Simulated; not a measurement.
The calculation used DFT PBE, scalar-relativistic, plane waves, PAW. Settings: cutoff 420 eV, Γ-centred meshes spaced at most about 0.3 Å⁻¹, and about 0.25 Å⁻¹ or finer for metals (2π included), Gaussian smearing. No spin polarisation.

These are static total energies at zero pressure.

Compare these two cells of Sc2TaF3, each relaxed at this level.

1.

```
CELL_PARAMETERS angstrom
2.56404 1.48035 4.55616
-2.56404 1.48035 4.55616
0.00000 -2.96070 4.55616
ATOMIC_POSITIONS crystal
Sc 0.72414 0.72414 0.72414
Sc 0.27586 0.27586 0.27586
Ta 0.00000 0.00000 0.00000
F 0.00000 0.50000 0.00000
F 0.50000 0.00000 0.00000
F 0.00000 0.00000 0.50000
```

2.

```
CELL_PARAMETERS angstrom
2.04595 -7.62160 0.00000
2.04595 7.62160 0.00000
0.00000 0.00000 2.98288
ATOMIC_POSITIONS crystal
Sc 0.65065 0.34936 0.50000
Sc 0.34936 0.65065 0.50000
Ta 0.00000 0.00000 0.00000
F 0.21040 0.78960 0.50000
F 0.78960 0.21040 0.50000
F 0.50000 0.50000 0.00000
```

Question: Which is lower in energy, and by how much?

Answer: Cell 2 is lower, by 180 meV/atom. Cell 1 has space group R-3m (No. 166), 17.3 Å³/atom and no gap on its mesh; cell 2 has space group Cmmm (No. 65), 15.5 Å³/atom and no gap. Counting F atoms around Sc and Ta (those within 1.25 times the shortest such distance or 1.15 times the sum of covalent radii; the shortest distance is added where it is long for a bond), cell 1 has Sc 3, Ta 6 from 2.7 Å and cell 2 has Sc 3, Ta 2. The denser one is the lower, and pressure would at first widen the difference. Both come from invented guesses.

These runs have no spin–orbit coupling, which can matter for Ta. Cells relaxed within their symmetry can be saddle points.
